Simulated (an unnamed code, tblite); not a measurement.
## A script for TeWSe (GFN2-xTB)

These are simulated results from tblite 0.8.0, not measurements. The cell was built from a prototype and was relaxed with r2SCAN in plane waves (unnamed code). It may be hypothetical. It is a single sheet, repeated along a and b, with vacuum along c. All runs are without spin polarisation.

In-plane lattice: a = 3.434 Å, b = 3.434 Å, γ = 120.0°; thickness between the outer nuclei 3.46 Å. W is surrounded by 3 Se at 2.55 Å and 3 Te at 2.71 Å; Se is surrounded by 3 W at 2.55 Å; Te is surrounded by 3 W at 2.71 Å.

tblite solves periodic systems at the zone centre alone, so the script builds a cluster of 3×3×1 conventional cells (27 atoms), which folds in a coarse mesh of k points.

Input script:

```python
import json
from ase import Atoms
from ase.build import make_supercell
from ase.units import Bohr, GPa, Hartree
from tblite.interface import Calculator

atoms = Atoms(['W', 'Se', 'Te'],
              cell=[[3.434222, 0.0, -0.0], [-1.717111, 2.974124, -0.0], [-0.0, -0.0, 31.468241]],
              scaled_positions=[[0.333333, 0.666667, 0.288592], [0.666667, 0.333333, 0.339665], [0.666667, 0.333333, 0.229751]],
              pbc=True)
cluster = make_supercell(atoms, [[3, 0, 0], [0, 3, 0], [0, 0, 1]])
calc = Calculator('GFN2-xTB', cluster.numbers, cluster.positions / Bohr, lattice=cluster.cell[:] / Bohr, periodic=cluster.pbc)
calc.set('temperature', 0.02 / Hartree)
calc.set('max-iter', 150)
res = calc.singlepoint()
levels = res.get('orbital-energies') * Hartree
nv = round(res.get('orbital-occupations').sum() / 2)
cells = len(cluster) // len(atoms)
out = {'energy_per_cell': res.get('energy') * Hartree / cells, 'homo': levels[nv - 1], 'lumo': levels[nv],
       'stress': (-res.get('virial') * Hartree / cluster.get_volume() / GPa).tolist(), 'charges': res.get('charges')[:len(atoms)].tolist(), 'electrons': 2 * nv / cells}
json.dump(out, open('results.json', 'w'))
for key, value in out.items():
    print(key, value)
```

Command: `python run.py`.

Output:

```
------------------------------------------------------------
  cycle        total energy    energy error   density error
------------------------------------------------------------
      1     -74.91375491108  -7.5114022E+01   7.7310314E-01
      2      175.2298560847   2.5014361E+02   5.2938566E+00
      3     -71.97890883090  -2.4720876E+02   7.1866422E-01
      4     -56.39037973194   1.5588529E+01   7.7862861E-01
      5     -79.95481213929  -2.3564432E+01   1.8855113E-01
      6     -80.36180153417  -4.0698939E-01   1.2288547E-01
      7     -80.41097763195  -4.9176098E-02   1.1999086E-01
      8     -80.01840617075   3.9257146E-01   1.7544577E-01
      9     -79.93778503333   8.0621137E-02   1.3285908E-01
     10     -80.24836803815  -3.1058300E-01   1.2054236E-01
     11     -80.30132634877  -5.2958311E-02   7.8453868E-02
     12     -80.46068934622  -1.5936300E-01   4.6964688E-02
     13     -80.47203114316  -1.1341797E-02   4.4244927E-02
     14     -80.51902882772  -4.6997685E-02   3.0735924E-02
     15     -80.52565259933  -6.6237716E-03   1.7514166E-02
     16     -80.52646286912  -8.1026979E-04   1.6460966E-02
     17     -80.52814599640  -1.6831273E-03   1.3967656E-02
     18     -80.53038649788  -2.2405015E-03   8.2493103E-03
     19     -80.53050515630  -1.1865841E-04   8.0065142E-03
     20     -80.53086727409  -3.6211779E-04   5.5665736E-03
     21     -80.53097786227  -1.1058818E-04   4.6214381E-03
     22     -80.53096630114   1.1561130E-05   4.7438370E-03
     23     -80.53092679075   3.9510385E-05   4.8338989E-03
     24     -80.53094748477  -2.0694014E-05   4.7455309E-03
     25     -80.53104099174  -9.3506975E-05   4.1628532E-03
     26     -80.53121967573  -1.7868399E-04   3.3488194E-03
     27     -80.53130267256  -8.2996834E-05   1.8688289E-03
     28     -80.53131525047  -1.2577910E-05   1.8111678E-03
     29     -80.53139544368  -8.0193208E-05   8.9524695E-04
     30     -80.53139979396  -4.3502812E-06   8.3177034E-04
     31     -80.53141200446  -1.2210499E-05   5.2237377E-04
     32     -80.53141470467  -2.7002081E-06   2.6809068E-04
     33     -80.53141485616  -1.5148554E-07   2.5558399E-04
     34     -80.53141510363  -2.4746993E-07   1.8757801E-04
     35     -80.53141529902  -1.9539655E-07   1.4150750E-04
     36     -80.53141545894  -1.5992283E-07   5.7465607E-05
     37     -80.53141546174  -2.7976483E-09   6.6326376E-05
     38     -80.53141549543  -3.3692601E-08   3.0555620E-05
     39     -80.53141549621  -7.7508844E-10   2.7790989E-05
     40     -80.53141549330   2.9091893E-09   3.0666160E-05
     41     -80.53141549159   1.7073489E-09   3.3683991E-05
     42     -80.53141547104   2.0551383E-08   6.7141756E-05
     43     -80.53141547320  -2.1536977E-09   6.7756874E-05
     44     -80.53141547637  -3.1773766E-09   6.5714249E-05
     45     -80.53141548788  -1.1506728E-08   5.2738867E-05
     46     -80.53141549889  -1.1013753E-08   3.7963548E-05
     47     -80.53141549981  -9.1608854E-10   3.4358807E-05
     48     -80.53141550153  -1.7233504E-09   2.2997009E-05
     49     -80.53141550213  -5.9235106E-10   1.8275533E-05
------------------------------------------------------------

energy_per_cell -243.48571492411645
homo -10.16120344834614
lumo -9.391484426287485
stress [[-0.4507888717659169, 1.2442087251875001e-05, 6.242061313050527e-06], [1.2442087251842382e-05, -0.4507692207461376, -2.390602788688212e-06], [6.242061313150551e-06, -2.3906027887583088e-06, 0.7195181420950478]]
charges [-0.14094602955492508, 0.048590275861122634, 0.0923578655480745]
electrons 18.0
```

The cycle table is in hartree for the whole cluster, and the lines after it are in eV (the energy for one cell). The printed stress is in GPa and positive in compression, and the pressure is its mean diagonal, here averaged over the vacuum too.

GFN2-xTB gives a gap of 0.77 eV. On the same cell, plane-wave PBE (unnamed code, 12×12×1 k points and the special points) gives a gap of 1.32 eV and r2SCAN a gap of 1.42 eV; on shared hosts these took about 24 and 66 core-seconds on the 3-atom cell. Spin-orbit coupling, left out in all these runs, can cut or reorder the gap by tenths of an eV, up to about 1 eV with Pb or Bi. xTB was fitted to molecules, so gaps, charges and pressures of solids can be far off, and the gap also depends on the size of the cluster.

xTB was fitted mostly to molecules, and a small cluster samples few k points, so gaps, pressures and kinks along a curve can be far from a solid's.

No spin-orbit coupling is included; it can move band edges with weight on the heavy atoms by tenths of an eV.
